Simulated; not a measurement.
**WC-type BiN**

Level of theory: DFT, PBE, scalar-relativistic, no spin polarisation; plane waves to 420 eV with PAW datasets, Γ-centred 12×12×10 mesh, 0.05 eV Gaussian smearing. The datasets are the program's generated set soft_2.

```
Bi N
1.0
     3.48937    0.00000    0.00000
    -1.74468    3.02188    0.00000
     0.00000    0.00000    3.26518
Bi N
1 1
Direct
  0.00000 0.00000 0.00000
  0.66667 0.33333 0.50000
```

This is a trial structure made by placing the elements on a prototype's sites, so it needn't be the stable form.

The geometry was relaxed with PBE and stays fixed; the gap of the first row includes a band path, the others are on their meshes. A negative pressure means that the level wants a smaller cell.

```tsv
level	k-mesh	gap (eV)	P (GPa)	rough cost (core-min)
PBE	12×12×10	metal	0.0	–
PBEsol	12×12×10	metal	-4.6	0.12
PBE with spin–orbit coupling	12×12×10	metal	1.1	0.7
r²SCAN	12×12×10, 500 eV	metal	-2.7	0.28
```

(1) Give the gap and the pressure for LDA (12×12×10).

(2) Give the gap and the pressure for HSE06 (8×8×6).

Answers:

(1) Gap zero (metallic), pressure -7.4 GPa; cost of the order of 7 core-seconds.

(2) Gap zero (metallic), pressure -4.4 GPa; cost roughly 80 core-seconds.

**Why the levels differ.**

To first order a pressure P at this geometry moves the equilibrium volume by ΔV/V ≈ P/B0, with B0 = 108 GPa from PBE's equation of state: PBE with spin–orbit coupling 1.10/108.1 = +1.0 %, about 17.4 Å³/atom; r²SCAN −2.75/108.1 = −2.5 %, about 16.8 Å³/atom; PBEsol −4.63/108.1 = −4.3 %, about 16.5 Å³/atom; LDA −7.36/108.1 = −6.8 %, about 16.0 Å³/atom; HSE06 −4.43/108.1 = −4.1 %, about 16.5 Å³/atom (from 17.21). These are estimates, not relaxations, and those over 6 % overshoot where the cell shrinks, since it stiffens.

The pressures rise from LDA over PBEsol to PBE. The gradient terms favour an uneven density and so weaken the binding; PBEsol's are smaller than PBE's, and LDA has none.

The hybrid's mesh is coarser. The hybrid's pressure is less tightly converged. Pressures are a third of the stress tensor's trace; costs are rough, on shared cores (Arm Neoverse V1).
